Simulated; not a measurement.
**Al2O3 (C2/c) at 2 levels of theory**

One geometry, relaxed with PBE; plane waves with PAW potentials, scalar-relativistic. No spin polarisation. Gaps are the least over mesh and band path; pressure is positive in compression.

```yaml
crystal:
  lattice:
    - [2.53266, -4.07251, 0.00000]
    - [2.53266, 4.07251, 0.00000]
    - [-1.85256, 0.00000, 4.50064]
  atoms:
    - { symbol: Al, position: [0.09173, 0.90827, 0.25000] }
    - { symbol: Al, position: [0.90827, 0.09173, 0.75000] }
    - { symbol: Al, position: [0.26845, 0.73155, 0.75000] }
    - { symbol: Al, position: [0.73155, 0.26845, 0.25000] }
    - { symbol: O, position: [0.30316, 0.11274, 0.00732] }
    - { symbol: O, position: [0.69684, 0.88726, 0.99268] }
    - { symbol: O, position: [0.88726, 0.69684, 0.49268] }
    - { symbol: O, position: [0.00000, 0.50000, 0.00000] }
    - { symbol: O, position: [0.11274, 0.30316, 0.50732] }
    - { symbol: O, position: [0.50000, 0.00000, 0.50000] }
```

| level | cutoff (eV) | k mesh | gap (eV) | pressure (GPa) |
| --- | --- | --- | --- | --- |
| PBE | 420 | 6×6×6 | 4.80 | 0.0 |

**Question.** What comes out on the same cell with r2SCAN?

**Answer.**
```json
{"level": "r2SCAN", "cutoff (eV)": "500", "k mesh": "6×6×6", "gap (eV)": "5.67", "pressure (GPa)": "-7.1"}
```

It was reached by relaxing an invented guess, and it needn't be the stable form of this composition.

Wall-clock times with 10 atoms in the input, where recorded: PBE cell relaxation, 8.1 s; PBE single point, 38 s; r2SCAN single point, 53 s. They ran on 4 threads of Arm Neoverse V2. Launch command: `dft run input.yaml --threads 4 --pin off --max-ram 8192MiB --backend cpu --events-out ev --progress --plain --runs-dir out`. Each time covers all that its run computed. The hosts were shared, and the program was a development build.
